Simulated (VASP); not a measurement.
# Hf₇C₈: saddle point by the improved dimer method

Hf₇C₈, defect, 15 atoms in the cell. PBE, improved dimer method; PAW potentials Hf_pv, C (PBE set).

Path: a Hf atom hops into a neighbouring Hf vacancy; Atoms free in the vibrations (from 0): 0, 7, 8, 9, 11.

## Input

INCAR.step1:
```
SYSTEM = Hf7C8
PREC = Accurate
ENCUT = 400
EDIFF = 1E-7
ISMEAR = 1
SIGMA = 0.1
LREAL = .FALSE.
LASPH = .TRUE.
NELM = 100
ALGO = Normal
LWAVE = .FALSE.
LCHARG = .FALSE.
ISYM = 0
KPAR = 8
IBRION = 2
NSW = 100
ISIF = 2
EDIFFG = -0.005
POTIM = 0.5
```

INCAR.step2, as INCAR.step1 but for:
```
- EDIFF = 1E-7
- EDIFFG = -0.005
+ EDIFF = 1E-6
+ EDIFFG = -0.02
```

INCAR.step3, as INCAR.step2 but for:
```
- IBRION = 2
- NSW = 100
- ISIF = 2
- POTIM = 0.5
+ IBRION = 44
+ NSW = 600
```

INCAR.step4, as INCAR.step3 but for:
```
- EDIFF = 1E-6
- IBRION = 44
- NSW = 600
- EDIFFG = -0.02
+ EDIFF = 1E-7
+ IBRION = 5
+ NFREE = 2
+ POTIM = 0.015
+ NSW = 1
```

KPOINTS:
```
k-points
0
Gamma
  3 3 3
```

POSCAR.step1:
```
Hf7C8
1.0
    0.0000000000      4.6500000000      4.6500000000
    4.6500000000      0.0000000000      4.6500000000
    4.6500000000      4.6500000000      0.0000000000
Hf C
7 8
Direct
    0.2500000000      0.2500000000      0.7500000000
    0.2500000000      0.7500000000      0.2500000000
    0.2500000000      0.7500000000      0.7500000000
    0.7500000000      0.2500000000      0.2500000000
    0.7500000000      0.2500000000      0.7500000000
    0.7500000000      0.7500000000      0.2500000000
    0.7500000000      0.7500000000      0.7500000000
    0.0000000000      0.0000000000      0.0000000000
    0.0000000000      0.0000000000      0.5000000000
    0.0000000000      0.5000000000      0.0000000000
    0.0000000000      0.5000000000      0.5000000000
    0.5000000000      0.0000000000      0.0000000000
    0.5000000000      0.0000000000      0.5000000000
    0.5000000000      0.5000000000      0.0000000000
    0.5000000000      0.5000000000      0.5000000000
```

POSCAR.step2:
```
Hf7C8
1.0
    0.0000000000      4.6500000000      4.6500000000
    4.6500000000      0.0000000000      4.6500000000
    4.6500000000      4.6500000000      0.0000000000
Hf C
7 8
Direct
    0.2500000000      0.2500000000      1.2500000000
    0.2500000000      0.7500000000      0.2500000000
    0.2500000000      0.7500000000      0.7500000000
    0.7500000000      0.2500000000      0.2500000000
    0.7500000000      0.2500000000      0.7500000000
    0.7500000000      0.7500000000      0.2500000000
    0.7500000000      0.7500000000      0.7500000000
    0.0000000000      0.0000000000      0.0000000000
    0.0000000000      0.0000000000      0.5000000000
    0.0000000000      0.5000000000      0.0000000000
    0.0000000000      0.5000000000      0.5000000000
    0.5000000000      0.0000000000      0.0000000000
    0.5000000000      0.0000000000      0.5000000000
    0.5000000000      0.5000000000      0.0000000000
    0.5000000000      0.5000000000      0.5000000000
```

POSCAR.step3:
```
Hf7C8                                   
1.0
    0.0000000000      4.6500000000      4.6500000000
    4.6500000000      0.0000000000      4.6500000000
    4.6500000000      4.6500000000      0.0000000000
Hf C
7 8
Direct
    0.2410067315      0.2607915837      0.9815207879
    0.2491170693      0.7415097557      0.2355419409
    0.2526512027      0.7520729615      0.7258474537
    0.7348022285      0.2552356013      0.2456650137
    0.7546782804      0.2492292046      0.7290546670
    0.7518358500      0.7471380658      0.2431247907
    0.7470916155      0.7530127802      0.7254476513
   -0.0091481213     -0.0048520706     -0.0059724112
    0.9999914523      0.9968743985      0.4859735950
    0.9519125939      0.5523982599      0.9792245556
    0.9960855169      0.5077102818      0.4809312018
    0.5506929117      0.9521893932      0.9823880163
    0.5133083409      0.9825642344      0.4835941521
    0.5114139416      0.5030562153      0.9734082672
    0.5046084962      0.5073311360      0.4732897435

    0.6804750039      0.6804746021     -0.0000000721
   -0.0486051794     -0.0486058143     -0.0000006417
   -0.0486048206     -0.0486053662      0.0000004494
   -0.0486060147     -0.0486052405     -0.0000003750
   -0.0486053342     -0.0486049177      0.0000003119
   -0.0486052935     -0.0486059191     -0.0000001316
   -0.0486060273     -0.0486056380      0.0000002120
   -0.0486053619     -0.0486052663     -0.0254229885
   -0.0486053132     -0.0486053332      0.0254317387
   -0.0231823372     -0.0231735522      0.0000000018
   -0.0740371053     -0.0740283409      0.0000001011
   -0.0231734800     -0.0231814526     -0.0000000203
   -0.0740280779     -0.0740370538     -0.0000000835
   -0.0486053072     -0.0486053030     -0.0254317054
   -0.0486053518     -0.0486054043      0.0254232032
```

POSCAR.step4:
```
Hf7C8
1.0
    0.0000000000      4.6500000000      4.6500000000
    4.6500000000      0.0000000000      4.6500000000
    4.6500000000      4.6500000000      0.0000000000
Hf C
7 8
Selective dynamics
Direct
    0.2182384517      0.2189581524      0.0142932389  T T T
    0.2430556245      0.7062036023      0.2581947242  F F F
    0.2527494539      0.7703930051      0.7211959226  F F F
    0.7053049220      0.2433705799      0.2584340013  F F F
    0.7694953520      0.2531489023      0.7215427889  F F F
    0.7477388025      0.7476832733      0.2393189385  F F F
    0.7475087662      0.7478985807      0.7308697893  F F F
    0.0123022203      0.0129058457      0.9898397024  T T T
    0.0122546099      0.0130485405      0.4505576122  T T T
    0.9703140339      0.5694287741      0.9628054728  T T T
    0.9796831911      0.5183815085      0.4838753170  F F F
    0.5685594351      0.9702107772      0.9635189655  T T T
    0.5186254848      0.9793408978      0.4836997651  F F F
    0.5020864462      0.5026817404      0.9713726610  F F F
    0.5021313160      0.5026076210      0.4895205258  F F F
```

POSCAR.step5:
```
Hf7C8
1.0
    0.0000000000      4.6500000000      4.6500000000
    4.6500000000      0.0000000000      4.6500000000
    4.6500000000      4.6500000000      0.0000000000
Hf C
7 8
Selective dynamics
Direct
    0.2500000759      0.2499999347      0.7499999956  T T T
    0.2500000267      0.7500000295      0.2499999763  F F F
    0.2500000323      0.7500000450      0.7499999732  F F F
    0.7499999811      0.2499999638      0.2500000537  F F F
    0.7499999827      0.2499999780      0.7500000181  F F F
    0.7499999552      0.7500000601      0.2500000204  F F F
    0.7499999212      0.7500000458      0.7499999623  F F F
    0.0000000120      0.0000000159      0.0000000087  T T T
    0.9912794790      0.9912794823      0.5087205220  T T T
    0.9912795077      0.5087204961      0.9912794993  T T T
    0.9912795238      0.5087204789      0.5087204751  F F F
    0.5087205425      0.9912794623      0.9912794536  T T T
    0.5087204893      0.9912795125      0.5087205016  F F F
    0.5087204656      0.5087204824      0.9912795296  F F F
    0.5000000048      0.5000000127      0.5000000105  F F F
```

Commands (each step's output is kept before the next begins):
```
cat potpaw_PBE.64/Hf_pv/POTCAR potpaw_PBE.64/C/POTCAR > POTCAR
cp INCAR.step1 INCAR
cp POSCAR.step1 POSCAR
mpirun -np 8 vasp_std > vasp.out
cp INCAR.step2 INCAR
cp POSCAR.step2 POSCAR
mpirun -np 8 vasp_std > vasp.out
# the block under the positions in POSCAR is the starting axis: the straight line between the two relaxed ends
cp INCAR.step3 INCAR
cp POSCAR.step3 POSCAR
mpirun -np 8 vasp_std > vasp.out
# POSCAR: the saddle point
cp INCAR.step4 INCAR
cp POSCAR.step4 POSCAR
mpirun -np 8 vasp_std > vasp.out
# POSCAR: the relaxed minimum
cp POSCAR.step5 POSCAR
mpirun -np 8 vasp_std > vasp.out
```

## Result

- Barrier (eV): 5.223
- Barrier with zero-point energies (eV): 5.229
- Imaginary frequency (cm⁻¹): 79
- Imaginary modes at the saddle: 1
- Attempt frequency (THz): 4.4
- Force evaluations of the dimer: 137
- Largest force left (eV/Å): 0.0127

Vibrations (cm⁻¹; a negative value is imaginary):

| Mode | Minimum | Saddle |
|---|---|---|
| 1 | 608 | 835 |
| 2 | 555 | 735 |
| 3 | 555 | 591 |
| 4 | 517 | 559 |
| 5 | 517 | 558 |
| 6 | 516 | 498 |
| 7 | 468 | 475 |
| 8 | 461 | 425 |
| 9 | 461 | 405 |
| 10 | 428 | 392 |
| 11 | 428 | 363 |
| 12 | 424 | 360 |
| 13 | 163 | 163 |
| 14 | 161 | 118 |
| 15 | 130 | -79 |

Harmonic rate, classical:

| Temperature (K) | Jumps per second |
|---|---|
| 300 | 8e-76 |
| 600 | 5.9e-32 |
| 900 | 2.5e-17 |

The cell is HfC (16 atoms) with one Hf atom missing.

Limits: the cell holds 15 atoms, so the vacancy or interstitial meets its own images and the barrier isn't that of a lone defect; the attempt frequency counts five atoms alone, the hopping one and four around it, while all others are held.

VASP 6.6.1 took 2046 s on 8 cores (Intel Xeon 6975P-C (Granite Rapids)), a shared host.
